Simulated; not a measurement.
Calculated contact hyperfine fields for FeBiO₃ under strain

Cell: a diffraction structure from the COD, relaxed with PBE at fixed cell and then changed (z compressed by 3 %, ions relaxed).

```xyz
10
Lattice="5.5769 0.0000 0.0000 -2.7883 4.8299 0.0000 -0.0001 -3.2192 4.4790" Properties=species:S:1:pos:R:3 pbc="T T T"
Fe    1.5630    1.4099    3.5330
Fe   -1.2254    3.0195    1.2935
Bi    4.3514   -0.2003    2.1509
Bi    1.5629   -1.8099    4.3904
O     3.2395    1.8945    2.6822
O     0.3052    2.6195    2.6820
O     0.0324    4.2291    0.4425
O     1.1444   -0.2841    2.6820
O    -0.8069    1.3254    0.4425
O     2.6750    3.5041    0.4427
```

Atom numbers follow the list; atoms alike are taken as one site, whose name carries the number of the first.

All values are calculated (DFT, PBE, plane waves and PAW, scalar-relativistic, collinear spin, 420 eV cutoff, Γ-centred 7×8×7 k-points, Fermi–Dirac smearing 0.02 eV), not measured. Start moments as typed (μB): 5 on each Fe, none on the rest. The program fits them to the shells of the files, so those used differ somewhat.

B_c = (2μ₀/3)μB(ρ↑ − ρ↓), with the spin density averaged over the Thomson radius around the nucleus, 7.77 T per e/Å³, positive along the up direction of the run. The valence column is what the valence and semicore waves of the PAW files give as listed; the rest comes from solving these waves and the inner shells again in each spin's potential.

Question: Give the site moments and the Fermi-contact fields.

Answer: The cell's net moment is 0.00 μB. One atom of each set is listed; on Fe, Bi and O some atoms of the set carry the same values with the opposite sign.

| site | atom | m (μB) | B_c (T) | valence column (T) | rest (T) |
| --- | --- | --- | --- | --- | --- |
| Fe | 1 | 3.42 | -33.6 | 36.7 | -70.3 |
| Bi | 3 | 0.00 | 7.1 | 7.1 | 0.0 |
| O | 5 | 0.06 | 0.7 | 1.5 | -0.8 |

On Fe the field amounts to -9.8 T per μB of the site's moment: core polarisation sets it against the moment.

The moments were started parallel, and the run ended with some of them reversed. At this changed cell the PBE pressure is 6 GPa. The magnetic order is the one that the run reached from its start moments, not necessarily the measured one. Spin–orbit coupling is left out, which matters on Bi. Semilocal functionals underestimate core polarisation, so for a given moment the contact field on a magnetic ion comes out too small, by up to a factor of two. Orbital and dipolar fields are left out; they are small for half-filled shells and for d³ or d⁸ ions in regular octahedra, but can rival the contact field on other open-shell ions. Fields under about 2 T can be off by more than a tenth.

The relaxation (5 steps) took 6.8 min of wall time (26 min of CPU time) and 3.1 GiB at its peak, on 4 threads of Intel Xeon Platinum 8488C (Sapphire Rapids) (x86_64; 8 cores open to the job, memory cap 8.0 GiB, no GPU), a shared host with a load of 0.6 a core.
